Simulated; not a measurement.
# Formation energy of LuTe (zincblende structure)

Computed with an electronic-structure code (plane waves, PAW, 420 eV cutoff): PBE, scalar-relativistic, no spin polarisation, 10×10×10 k-mesh, Gaussian smearing of 0.05 eV; PAW files: the program's generated set soft_2.

The start was a prototype's sites filled with these elements. The Crystallography Open Database lists the compound in space group Fm-3m (rock salt), so this is a trial structure.

The structure is cubic, space group F-43m (No. 216). Conventional cell: a = 6.725 Å, b = 6.725 Å, c = 6.725 Å, α = 90.00°, β = 90.00°, γ = 90.00°. Around Lu (site symmetry -43m) lie 4 Te at 2.91 Å. Around Te (site symmetry -43m) lie 4 Lu at 2.91 Å. (Shells end 15 % past the nearest neighbour.)

The elements were computed in their standard states with the same datasets, cutoff and functional. Absolute energies hang on the potentials; compare differences alone.

Energy of the relaxed cell (2 atoms, smearing extrapolated to zero): -21713.740 eV. Elements, in eV/atom: Lu -14732.426, Te -6979.958.

**Question.** What is the formation energy?

**Answer.** [-21713.740 − (1 × -14732.426 + 1 × -6979.958)] / 2 = -0.68 eV/atom, or -65 kJ per mole of atoms.

The value is for 0 K, without zero-point energy. A negative value shows stability against the elements alone, not against other compounds or structures.

With 41 valence electrons in the calculation's cell and no magnetic order, the bands, two electrons each, can't all be full or empty: band theory demands a metal. (Only strong correlation, outside this picture, could make a Mott insulator of it.) A formal count (Lu³⁺, Te²⁻) leaves 1 electron a formula unit beyond the anions' closed shells. It goes into the bands above the anion p states, which fits the metal found.

Scalar-relativistic only: spin–orbit splittings of the heavy atoms' levels are missing. Spin polarisation wasn't tried.

Time and hardware: the PBE single point behind this (2 atoms in its input) needed 34 s of wall time on 2 threads of Arm Neoverse V2, with a peak memory of 0.47 GiB. Command: `dft run input.yaml --threads 2 --pin off --max-ram 2662MiB --backend cpu --events-out ev --progress --plain --runs-dir out`. The host was shared with other jobs. The program was a development build.
